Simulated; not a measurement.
Theory: DFT PBE, scalar-relativistic, plane waves, PAW. All cells share a 420 eV cutoff and Γ-centred k meshes spaced at most about 0.3 Å⁻¹ (about 0.25 or finer for metals, 2π included). No spin polarisation in the final relaxations.

Temperature and zero-point effects are left out. All come from trial cells, and lower structures may exist.

Question: These unrelaxed guesses for Ga2SnSe2 are each relaxed within their symmetry. Order them by the energy at which they end, lowest first.
A.

```cif
data_structure
_symmetry_space_group_name_H-M 'P-3m1'
_symmetry_Int_Tables_number 164
_cell_length_a 4.0708
_cell_length_b 4.0708
_cell_length_c 8.1411
_cell_angle_alpha 90.000
_cell_angle_beta 90.000
_cell_angle_gamma 120.000
_cell_volume 116.84
loop_
_atom_site_label
_atom_site_type_symbol
_atom_site_symmetry_multiplicity
_atom_site_Wyckoff_symbol
_atom_site_fract_x
_atom_site_fract_y
_atom_site_fract_z
_atom_site_occupancy
Ga1 Ga 2 d 0.33333 0.66667 0.03295 1
Sn1 Sn 1 a 0.00000 0.00000 0.00000 1
Se1 Se 2 c 0.00000 0.00000 0.73545 1
```

B.

```cif
data_structure
_symmetry_space_group_name_H-M 'P-3m1'
_symmetry_Int_Tables_number 164
_cell_length_a 4.1765
_cell_length_b 4.1765
_cell_length_c 7.4135
_cell_angle_alpha 90.000
_cell_angle_beta 90.000
_cell_angle_gamma 120.000
_cell_volume 111.99
loop_
_atom_site_label
_atom_site_type_symbol
_atom_site_symmetry_multiplicity
_atom_site_Wyckoff_symbol
_atom_site_fract_x
_atom_site_fract_y
_atom_site_fract_z
_atom_site_occupancy
Ga1 Ga 2 d 0.33333 0.66667 0.29101 1
Sn1 Sn 1 a 0.00000 0.00000 0.00000 1
Se1 Se 2 d 0.33333 0.66667 0.62565 1
```

C.

```cif
data_structure
_symmetry_space_group_name_H-M 'P4/mmm'
_symmetry_Int_Tables_number 123
_cell_length_a 4.2124
_cell_length_b 4.2124
_cell_length_c 8.2619
_cell_angle_alpha 90.000
_cell_angle_beta 90.000
_cell_angle_gamma 90.000
_cell_volume 146.60
loop_
_atom_site_label
_atom_site_type_symbol
_atom_site_symmetry_multiplicity
_atom_site_Wyckoff_symbol
_atom_site_fract_x
_atom_site_fract_y
_atom_site_fract_z
_atom_site_occupancy
Ga1 Ga 2 g 0.00000 0.00000 0.65778 1
Sn1 Sn 1 a 0.00000 0.00000 0.00000 1
Se1 Se 2 h 0.50000 0.50000 0.37711 1
```

D.

```cif
data_structure
_symmetry_space_group_name_H-M 'I4/mmm'
_symmetry_Int_Tables_number 139
_cell_length_a 4.6513
_cell_length_b 4.6513
_cell_length_c 10.8167
_cell_angle_alpha 90.000
_cell_angle_beta 90.000
_cell_angle_gamma 90.000
_cell_volume 234.02
loop_
_atom_site_label
_atom_site_type_symbol
_atom_site_symmetry_multiplicity
_atom_site_Wyckoff_symbol
_atom_site_fract_x
_atom_site_fract_y
_atom_site_fract_z
_atom_site_occupancy
Ga1 Ga 4 e 0.00000 0.00000 0.38000 1
Sn1 Sn 2 a 0.00000 0.00000 0.00000 1
Se1 Se 4 d 0.00000 0.50000 0.25000 1
```

Answer: B (ends in P-3m1, 0 meV/atom), A (ends in P-3m1, 21 meV/atom), D (ends in I4/mmm, 130 meV/atom), C (ends in P4/mmm, 262 meV/atom).

No dispersion correction is applied, so the spacing and binding between layers, chains or molecules are poorly described (P-3m1 at 26.1 Å³/atom, P-3m1 at 27.1 Å³/atom), and this can change margins and order among such cells. Cells relaxed within their symmetry can be saddle points. Some types were kept out of the candidates beforehand, so the set may lack a known form.

Time and hardware: 4 of the runs behind this (PBE cell relaxation; inputs of 5 atoms) took 3.2 to 6.1 min of wall time each, on one thread of AMD EPYC (Zen 3). Launch command: `dft run input.yaml --threads 1 --pin off --max-ram 2560MiB --backend cpu --events-out ev --progress --plain --runs-dir out`. The hosts were shared with other jobs. The program was a development build.
